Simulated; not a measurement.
Theory: DFT PBE, scalar-relativistic, plane waves, PAW. All cells share a 420 eV cutoff and Γ-centred k meshes spaced at most about 0.3 Å⁻¹ (about 0.25 or finer for metals, 2π included). No spin polarisation.

All energies are static (0 K, no zero-point motion).

Two relaxed structures of Cd3Ga2O:

A.

```yaml
crystal:
  lattice:
    - [5.01569, 0.00000, 0.00000]
    - [0.00000, 5.01569, 0.00000]
    - [0.00000, 0.00000, 8.36532]
  atoms:
    - { symbol: Cd, position: [0.50000, 0.50000, 0.50000] }
    - { symbol: Cd, position: [0.50000, 0.50000, 0.16766] }
    - { symbol: Cd, position: [0.50000, 0.50000, 0.83234] }
    - { symbol: Ga, position: [0.00000, 0.50000, 0.50000] }
    - { symbol: Ga, position: [0.50000, 0.00000, 0.50000] }
    - { symbol: O, position: [0.00000, 0.00000, 0.50000] }
```

B.

```yaml
crystal:
  lattice:
    - [4.76372, 0.00000, 0.00000]
    - [-2.38186, 4.12550, 0.00000]
    - [0.00000, 0.00000, 5.86843]
  atoms:
    - { symbol: Cd, position: [0.00000, 0.00000, 0.50000] }
    - { symbol: Cd, position: [0.33333, 0.66667, 0.00000] }
    - { symbol: Cd, position: [0.33333, 0.66667, 0.50000] }
    - { symbol: Ga, position: [0.66667, 0.33333, 0.23315] }
    - { symbol: Ga, position: [0.66667, 0.33333, 0.76685] }
    - { symbol: O, position: [0.00000, 0.00000, 0.00000] }
```

Question: Which is lower in energy, and by how much?

Answer: B is lower, by 190 meV/atom. A has space group P4/mmm (No. 123), 35.1 Å³/atom and no gap on its mesh; B has space group P-6m2 (No. 187), 19.2 Å³/atom and no gap. Counting Cd or Ga atoms around O (for each partner element, those within 1.25 times its shortest distance or 1.15 times the sum of covalent radii, where it is the nearest in units of that sum or under 1.3; the shortest distance is added where it exceeds 1.18 times the sum of covalent radii), A has O 4 from 2.5 Å and B has O 5 from 2.8 Å. The denser one is the lower, and pressure would at first widen the difference. Even the lower one lies +0.08 eV/atom against the reference forms of the elements (uncorrected), a margin that errors in the energy of the gaseous reference can exceed. In A, Cd on a site of symmetry 4/mmm is surrounded by 4 Ga at 2.51 Å and 2 Cd at 2.78 Å; Ga has 2 Cd at 2.51 Å and 2 O at 2.51 Å; O is surrounded by 4 Ga at 2.51 Å; 1 more site not described. In B, around Cd on its first site lie 3 Cd at 2.75 Å, 2 O at 2.93 Å and 6 Ga at 3.16 Å; around Ga lie 1 Ga at 2.74 Å, 9 Cd at 3.07–3.16 Å, 3 O at 3.07 Å and 1 Ga at 3.13 Å; O has 3 Cd at 2.75 Å, 2 Cd at 2.93 Å and 6 Ga at 3.07 Å; 2 more sites not described. Both come from invented guesses. The lowest form computed isn't among them: it has space group P3m1 (No. 156), 21.1 Å³/atom and lies 289 meV/atom below the best shown.

Cells relaxed within their symmetry can be saddle points. Some candidate types were left out of the draw beforehand, so a known form may be missing.
